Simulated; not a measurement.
A relaxed cell of Na3ScTlP3 is given with its symmetry left out. The cell was found from a structure generator's guess, not taken from experiment.

These are results of an electronic-structure code, DFT PBE, scalar-relativistic, plane waves, PAW, not measurements. Cutoff 420 eV, Γ-centred mesh, Gaussian smearing, no spin polarisation.

```
CELL_PARAMETERS angstrom
5.03324 0.00000 0.00000
0.00000 5.03324 0.00000
0.00000 0.00000 8.15849
ATOMIC_POSITIONS crystal
Na 0.50000 0.00000 0.03416
Na 0.00000 0.50000 0.03416
Na 0.50000 0.50000 0.64496
Sc 0.00000 0.00000 0.36482
Tl 0.00000 0.00000 0.74368
P 0.50000 0.00000 0.38856
P 0.00000 0.50000 0.38856
P 0.50000 0.50000 0.29994
```

Formation energies are uncorrected and refer to the elements' standard structures at the same level. The references include black phosphorus.

Question: What space group does it have?

Answer: P4mm (No. 99). Conventional cell: a = 5.033 Å, c = 8.158 Å. Around Na on a site of symmetry 2mm lie 1 P at 2.89 Å, 2 P at 3.32 Å, 2 Tl at 3.46 Å, 4 Na at 3.56 Å and 2 Sc at 3.69 Å; Sc is surrounded by 4 P at 2.52 Å, 1 Tl at 3.09 Å, 4 P at 3.60 Å and 4 Na at 3.69 Å; around Tl lie 1 Sc at 3.09 Å, 8 Na at 3.46–3.65 Å and 4 P at 3.84 Å; P on a site of symmetry 2mm has 2 Sc at 2.52 Å, 2 P at 2.62 Å, 1 Na at 2.89 Å, 2 Na at 3.27 Å, 4 P at 3.56 Å and 2 Tl at 3.84 Å; 2 more sites not described.

Question: How far does it lie from the elements in energy?

Answer: −0.17 eV/atom.

Question: Is it a metal?

Answer: Yes, bands cross the Fermi level on the 6×6×4 mesh.

The last run used a 6×6×4 mesh (in the run's order of axes) for its 8-atom cell and Gaussian smearing of 0.10 eV. These runs have no spin–orbit coupling, which can matter for Tl. The reference form of P is held partly by dispersion forces, which this level lacks. Symmetry constrained the relaxation, so the result can be a saddle point. Another cell of the same search, in Cm, lies 157 meV/atom lower, so this cell isn't the stable form at this level.

Wall times with 8 atoms in the input, where recorded: PBE single point, 7.5 s; PBE cell relaxation (3 runs), 30 s to 3.2 min each. They ran on one thread of AMD EPYC 9R45 (Zen 5). Launch command: `dft run input.yaml --threads 1 --pin off --max-ram 2560MiB --backend cpu --events-out ev --progress --plain --runs-dir out`. The times give a sense of scale, and aren't a controlled comparison. The hosts were shared, and the program was a development build.
